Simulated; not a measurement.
An input:

```yaml
crystal:
  lattice:
    - [1.803240133, 0.0, 0.0]
    - [0.0, 1.803240133, 0.0]
    - [0.0, 0.0, 1.803240133]
  atoms:
    - { symbol: C, position: [0.0, 0.0, 0.0] }
hamiltonian:
  xc: blyp
  pseudopotentials:
    kind: paw
    paw:
      C: "pseudopotentials/C.paw"
basis:
  ecutwfc: 420
  fft_grid_basis: typed
kpoints:
  mp_grid: { grid: [28, 28, 28], shift: [0, 0, 0] }
magnetization:
  spin_polarized: false
scf:
  occupations: { method: fermi_dirac, width: 0.1 }
```

Terminal output

```
Engine: dft, x86_64-unknown-linux-gnu
Pseudopotentials: kind: paw
Pseudopotential: C, paw, valence charge 4, recommended cutoff 420 eV (normal) 
Functional definition: BLYP
  parameter beta = 0.0042
  parameter a = 0.04918
  parameter b = 0.132
  parameter c = 0.2533
  parameter d = 0.349
  exchange = b88_x(beta = beta)
  correlation = lyp_c(a = a, b = b, c = c, d = d)
Crystal: 1 atoms, lattice volume = 5.864 Å³
Basis set: ecut = 420 eV, 123 PW (Γ), exchange–correlation on 30×30×30 points (8 copies of the dense FFT grid, shifted against one another)
Bands: 6, of which v1, the nominal top of the filled ones, is band 2 counted from 1 (1 counted from 0)
Symmetry: 48 space group operations
Space group: Pm-3m (ITA 221), of the structure as read, at distance tolerance 1.8e-5 Å
k-points: 680 of 21952
Non-local potential: C, projectors of the file, l = 0: 2, l = 1: 2, l = 2: 1
PAW form: soft (Blöchl's): semilocal exchange-correlation on the pseudo side does not see the compensation charge
PAW frozen core: C, regenerated for the run's functional, and the local potential with it (the file was generated under x = pbe(κ = 0.804, μ = 0.2195149727645171), c = pbe(β = 0.06672455060314922))
PAW one-centre angular grid: C, 110 points (default); XC on 64 Gauss nodes
Initial density: superposition of atomic densities (neutral atoms: chi_scale 0, normalization atom), corrected by the library's trained network
Initial wavefunctions: pseudopotential atomic-orbital guess
Functional: x = b88, c = lyp
SCF iter   1: F=—  HF=-248.732000 eV  |F-HF|=—  |Δ(HF+E_count)|=         —  Δρ=2.44e-2  dr2=2.05e-2  ethr=1.77e-3  ⟨swp⟩=5.0  Hψ=32065  notcnv=0
SCF iter   2: F=—  HF=-248.725054 eV  |F-HF|=—  |Δ(HF+E_count)|=   6.95e-3  Δρ=9.23e-3  dr2=2.86e-3  ethr=5.14e-4  ⟨swp⟩=2.0  Hψ=10876  notcnv=0  defer=12
SCF iter   3: F=—  HF=-248.724120 eV  |F-HF|=—  |Δ(HF+E_count)|=   9.34e-4  Δρ=5.24e-4  dr2=3.17e-6  ethr=7.15e-5  ⟨swp⟩=2.5  Hψ=5857  notcnv=0  defer=12
SCF iter   4: F=—  HF=-248.724128 eV  |F-HF|=—  |Δ(HF+E_count)|=   8.39e-6  Δρ=4.67e-5  dr2=4.21e-8  ethr=7.92e-8  ⟨swp⟩=2.0  Hψ=5455  notcnv=0  defer=12
iter 5 did not close the SCF: its close was put off for the readings that it lacked (scf_convergence_deferred on its scf_iter line)
SCF iter   5: F=-248.724128 eV  HF=-248.724128 eV  |F-HF|=5.54e-11  |Δ(HF+E_count)|=   2.79e-8  Δρ=1.35e-6  dr2=5.44e-11  ethr=1.05e-9  ⟨swp⟩=2.0  Hψ=5421  notcnv=0  defer=12
SCF iter   6: F=-248.724128 eV  HF=-248.724128 eV  |F-HF|=1.42e-13  |Δ(HF+E_count)|=  5.62e-11  Δρ=8.77e-8  dr2=2.62e-13  ethr=1.36e-12  ⟨swp⟩=1.0  Hψ=11566  notcnv=0
SCF 1 converged in 6 iterations: F = -248.724128 eV  dr2 = 2.62e-13
SCF converged after 6 iterations
Free energy (F): -248.724128 eV
Harris-Foulkes:  -248.724128 eV  (|F-HF|=1.42e-13)
Internal energy: -248.714318 eV  (E = F + TS)
E sigma→0 (E₀):  -248.719223 eV
Entropy (-TS):   -0.009810 eV (-9.810 meV/atom)
Fermi energy:    13.786598 eV
--- Per-component energies (eV) ---
  E_band       = 22.490608
  E_kinetic    = 86.648462
  E_local      = -42.104648  (includes V_loc(G=0)·N_el)
  E_nonlocal   = 27.887928
  E_hartree    = 6.655222
  E_xc         = -46.369121
  E_vxc        = -57.350336  (∫ρ·V_xc dr)
  E_paw        = -100.177527  (= ΣΔE_a)
  E_vpaw       = -5.901245  (= ΣTr[D̂ρ^β])
  E_aug_tail   = 0.000005  (compensation charges beyond the density's cutoff)
  E_ewald      = -181.256293
  E_core_change = 0.001654  (= ΣΔE_core)
  E_smearing   = -0.009810  (= −TS)
  E_closure    = 0.000000  (closes the sum)
  Σ components = -248.724128   (vs F -248.724128, Δ=0.00e0)
```

The run behind this took 2.1 s (wall time) on 2 threads (processor not recorded). The program was a development build.
